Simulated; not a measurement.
Input and command of a plane-wave DFT calculation:

```yaml
crystal:
  lattice:
    - [3.4448781674, 0.0, 0.0]
    - [-1.7224390837, 2.9833520059, 0.0]
    - [0.0, 0.0, 47.6195117056]
  atoms:
    - { symbol: Mo, position: [0.0, 0.0, 0.4259245037] }
    - { symbol: Te, position: [0.3333333333, 0.6666666667, 0.4653503377] }
    - { symbol: Te, position: [0.6666666667, 0.3333333333, 0.3864986697] }
    - { symbol: Mo, position: [0.6666666667, 0.3333333333, 0.5740754963] }
    - { symbol: Te, position: [0.3333333333, 0.6666666667, 0.6135013303] }
    - { symbol: Te, position: [0.0, 0.0, 0.5346496623] }
  periodic: [true, true, false]
basis:
  ecutwfc: 420
kpoints:
  mp_grid: { grid: [12, 12, 1] }
  band_path:
    path:
      - [0, 0, 0]
      - [0.5, 0, 0]
      - [0.3333333333333, 0.3333333333333, 0]
      - [0, 0, 0]
    npoints: 8
hamiltonian:
  xc: pbe
  dispersion: d3bj
scf:
  occupations: { method: gaussian, width: 0.1 }
output:
  forces: true
  stress: true
  eigenvalues: true
relax:
  adjacent_minimum: "off"
  f_tol: 0.01
  max_steps: 50
  constraints: [{ sites: [0, 3], fix: xy }]
```

```bash
dft run input.yaml --threads 2 --pin off --max-ram 5120MiB --backend cpu --events-out ev --progress --plain --runs-dir out
```

Processor: AMD EPYC 9R45 96-Core Processor (Zen 5), 2 threads, on a host shared with other jobs.

**Question.** Estimate time, memory and problem size.

**Answer.** About 67 s on 2 threads of AMD EPYC 9R45 96-Core Processor (Zen 5), on a shared host, peak memory 0.96 GiB. It solves 56 bands at 19 k points (the mesh reduced by the symmetry that the task leaves, which can be less than the crystal's) with about 9483 plane waves, in 39 SCF iterations over 6 ionic steps.
